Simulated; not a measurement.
An input:

```yaml
crystal:
  lattice:
    - [2.7653852005, 0.0, 0.0]
    - [-1.3826926003, 2.3948938348, 0.0]
    - [0.0, 0.0, 4.9141410468]
  atoms:
    - { symbol: Ta, position: [0.3333333333, 0.6666666667, 0.25] }
    - { symbol: Ta, position: [0.6666666667, 0.3333333333, 0.75] }
hamiltonian:
  xc: r2scan
  pseudopotentials:
    kind: paw
    paw:
      Ta: "pseudopotentials/Ta.paw"
basis:
  ecutwfc: 500
  fft_grid_basis: typed
kpoints:
  mp_grid: { grid: [14, 14, 7], shift: [0, 0, 0] }
magnetization:
  spin_polarized: false
scf:
  occupations: { method: fermi_dirac, width: 0.1 }
  lower_state_search: "off"
output:
  stress: true
```

Terminal output

```
Engine: dft, x86_64-unknown-linux-gnu
Pseudopotentials: kind: paw
Pseudopotential: Ta, paw, valence charge 13, recommended cutoff 500 eV (meta_gga) 
Functional definition: r2SCAN
  parameter k0 = 0.174
  parameter k1 = 0.065
  parameter a1 = 4.9479
  exchange = r2scan_x(k0 = k0, k1 = k1, a1 = a1)
  correlation = r2scan_c
Crystal: 2 atoms, lattice volume = 32.545 Å³
Basis set: ecut = 500 eV, 821 PW (Γ), exchange–correlation on 96×96×144 points (64 copies of the dense FFT grid, shifted against one another)
Bands: 17, of which v1, the nominal top of the filled ones, is band 13 counted from 1 (12 counted from 0)
Symmetry: 24 space group operations
Space group: P63/mmc (ITA 194), of the structure as read, at distance tolerance 3.2e-5 Å
k-points: 96 of 1372
Non-local potential: Ta, projectors of the file, l = 0: 3, l = 1: 2, l = 2: 2, l = 3: 1
PAW form: soft (Blöchl's): semilocal exchange-correlation on the pseudo side does not see the compensation charge
PAW frozen core: Ta, regenerated for the run's functional (the file was generated under x = pbe(κ = 0.804, μ = 0.2195149727645171), c = pbe(β = 0.06672455060314922))
PAW one-centre angular grid: Ta, 590 points (default); XC on 160 Gauss nodes
Initial density: superposition of atomic densities (neutral atoms: chi_scale 0, normalization atom), corrected by the library's trained network
Initial wavefunctions: pseudopotential atomic-orbital guess
Functional: x = r2scan, c = r2scan; τ floored in thin density (d = 2e-4 eV/Å³)
SCF iter   1: F=-19887.656542 eV  HF=-19887.609571 eV  |F-HF|=4.70e-2  |Δ(HF+E_count)|=         —  Δρ=9.63e-3  dr2=1.64e-2  dr2_τ=4.84e-2  ethr=1.77e-3  ⟨swp⟩=5.3  Hψ=8425  notcnv=0
SCF iter   2: F=-19887.661653 eV  HF=-19887.661869 eV  |F-HF|=2.15e-4  |Δ(HF+E_count)|=   5.23e-2  Δρ=5.98e-3  dr2=6.06e-3  dr2_τ=6.06e-4  ethr=6.32e-5  ⟨swp⟩=2.1  Hψ=3451  notcnv=0
SCF iter   3: F=-19887.662722 eV  HF=-19887.662702 eV  |F-HF|=2.02e-5  |Δ(HF+E_count)|=   8.33e-4  Δρ=7.75e-4  dr2=1.53e-4  dr2_τ=3.81e-5  ethr=2.33e-5  ⟨swp⟩=2.0  Hψ=2499  notcnv=0
SCF iter   4: F=-19887.662733 eV  HF=-19887.662728 eV  |F-HF|=5.85e-6  |Δ(HF+E_count)|=   2.60e-5  Δρ=3.43e-4  dr2=2.49e-5  dr2_τ=1.31e-6  ethr=5.88e-7  ⟨swp⟩=2.3  Hψ=2714  notcnv=0
SCF iter   5: F=-19887.662736 eV  HF=-19887.662736 eV  |F-HF|=4.28e-7  |Δ(HF+E_count)|=   7.97e-6  Δρ=6.95e-5  dr2=9.36e-7  dr2_τ=1.03e-7  ethr=9.58e-8  ⟨swp⟩=2.3  Hψ=2149  notcnv=0
SCF iter   6: F=-19887.662736 eV  HF=-19887.662736 eV  |F-HF|=4.22e-8  |Δ(HF+E_count)|=   4.84e-7  Δρ=1.76e-5  dr2=5.09e-8  dr2_τ=6.14e-9  ethr=3.85e-10  ⟨swp⟩=5.0  Hψ=6156  notcnv=0
SCF 1 converged in 6 iterations: F = -19887.662736 eV  dr2 = 5.09e-8
SCF converged after 6 iterations
Free energy (F): -19887.662736 eV
Harris-Foulkes:  -19887.662736 eV  (|F-HF|=4.22e-8)
Internal energy: -19887.593831 eV  (E = F + TS)
E sigma→0 (E₀):  -19887.628284 eV
Entropy (-TS):   -0.068905 eV (-34.452 meV/atom)
Fermi energy:    21.222957 eV
--- Per-component energies (eV) ---
  E_band       = -171.246111
  E_kinetic    = 743.736335
  E_local      = -986.254069  (includes V_loc(G=0)·N_el)
  E_nonlocal   = 33.109981
  E_hartree    = 353.459103
  E_xc         = -411.884281
  E_vxc        = -448.690064  (∫ρ·V_xc dr)
  E_paw        = -16847.624283  (= ΣΔE_a)
  E_vpaw       = -242.869982  (= ΣTr[D̂ρ^β])
  E_aug_tail   = 0.000168  (compensation charges beyond the density's cutoff)
  E_vtau       = 22.804536  (kinetic-family band-sum trace: ∫τ·v_τ [+ j·A + Jᵃ·Aᵃ] dr)
  E_ewald      = -2770.624225
  E_core_change = -1.512561  (= ΣΔE_core)
  E_smearing   = -0.068905  (= −TS)
  E_closure    = 0.000000  (closes the sum)
  Σ components = -19887.662736   (vs F -19887.662736, Δ=0.00e0)
--- Stress (GPa, compression-positive) ---
       33.039002       0.000000      -0.000000
        0.000000      33.039002       0.000000
       -0.000000       0.000000      30.371534
  P = ⅓ Tr σ = 32.1498 GPa (321.498 kbar)
```

Launched by

```sh
dft run input.yaml --threads 1 --pin off --max-ram 3584MiB --backend cpu --events-out ev --progress --plain --runs-dir out
```

On 1 thread of Intel(R) Xeon(R) Platinum 8259CL CPU @ 2.50GHz (Skylake/Cascade Lake) (shared host) this took about 8.4 s of wall time and 8.4 s of CPU time.
